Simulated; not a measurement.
# RaGaGeH (space group P3m1, from a cell of BaGaGeH)

Computed with an electronic-structure code (plane waves, PAW, 600 eV cutoff): PBE, scalar-relativistic, no spin polarisation, 7×7×5 k-mesh, Gaussian smearing of 0.05 eV. The datasets are the program's generated set soft_2.

```cif
data_structure
_symmetry_space_group_name_H-M 'P 1'
_symmetry_Int_Tables_number 1
_cell_length_a 4.4293
_cell_length_b 8.8586
_cell_length_c 5.4555
_cell_angle_alpha 90.000
_cell_angle_beta 90.000
_cell_angle_gamma 120.000
_cell_volume 185.38
loop_
_atom_site_label
_atom_site_type_symbol
_atom_site_fract_x
_atom_site_fract_y
_atom_site_fract_z
_atom_site_occupancy
Ra1 Ra 0.33333 0.33333 0.00618 1
Ga1 Ga 0.00000 0.00000 0.55104 1
Ge1 Ge 0.66667 0.16667 0.45195 1
H1 H 0.00000 0.00000 0.87072 1
Ra2 Ra 0.33333 0.83333 0.00618 1
Ga2 Ga 0.00000 0.50000 0.55104 1
Ge2 Ge 0.66667 0.66667 0.45195 1
H2 H 0.00000 0.50000 0.87072 1
```

The structure was built from a prototype; whether the compound forms in it isn't claimed.

The cell above (space group P3m1 at a tolerance of 0.05 Å) comes from a relaxation within its symmetry on a finer mesh. All atoms were then moved at random (spread 0.05 Å) and the cell was relaxed without symmetry at fixed volume.

**Question.** Is the structure a local minimum under this test?

**Answer.** It returns: the energy ends within 0.1 meV/atom of the undisturbed cell and space group P3m1 is found again (tolerance 0.05 Å). The test covers only distortions that fit this cell.

| step (a selection, trial steps included) | E − E(end) (meV/atom) |
| --- | --- |
| 1 | 19.2 |
| 2 | 6.1 |
| 3 | 0.2 |
| 4 | 0.0 |
| 5 | 0.0 |

For elements this heavy, spin–orbit coupling would shift levels and gaps; it isn't included here. The k-mesh is coarse, so small energy differences aren't converged.

Wall-clock times with 8 atoms in the input, where recorded: PBE single point, 93 s; PBE fixed-volume relaxation, 14 min. They ran on 2 threads of Arm Neoverse V1. Launch command: `dft run input.yaml --threads 2 --pin off --max-ram 3072MiB --backend cpu --events-out ev --progress --plain --runs-dir out`. The times give a sense of scale, and aren't a controlled comparison. The hosts were shared, and the program was a development build.
